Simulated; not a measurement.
In ErN (rock salt type) the Er atom of the primitive cell, with all its periodic images, is moved by 0.02 Å along x.

```xyz
2
Lattice="0.0000 2.4200 2.4200 2.4200 0.0000 2.4200 2.4200 2.4200 0.0000" Properties=species:S:1:pos:R:3 pbc="T T T"
Er    0.0200    0.0000    0.0000
N     2.4200    2.4200    2.4200
```

Level of theory: PBE, all-electron LAPW, scalar-relativistic with a first-order correction to Dirac's equation for the inner shells Er 4p, Er 4d and those below them, point nucleus (development build).

k-mesh 8×8×8 Γ-centred; Fermi–Dirac smearing of 0.1 eV; no spin polarisation; no spin–orbit coupling.

Problem. What force results, and what does it mean for the zone-centre vibration?

Solution. The force on it along the displacement is -0.0620 eV/Å, a force constant of 3.10 eV/Å². With the reduced mass of 12.92 u the zone-centre optical mode lies at 255 cm⁻¹ (7.66 THz) in this finite-step estimate.

```
atom  Fx (eV/Å)  Fy (eV/Å)  Fz (eV/Å)
 Er1    -0.0620     0.0000     0.0000
  N2     0.0620     0.0000     0.0000
```

The k-mesh is modest, so these values aren't fully converged in k. The open f shell is treated without spin here, so this is a model state and not the ground state.
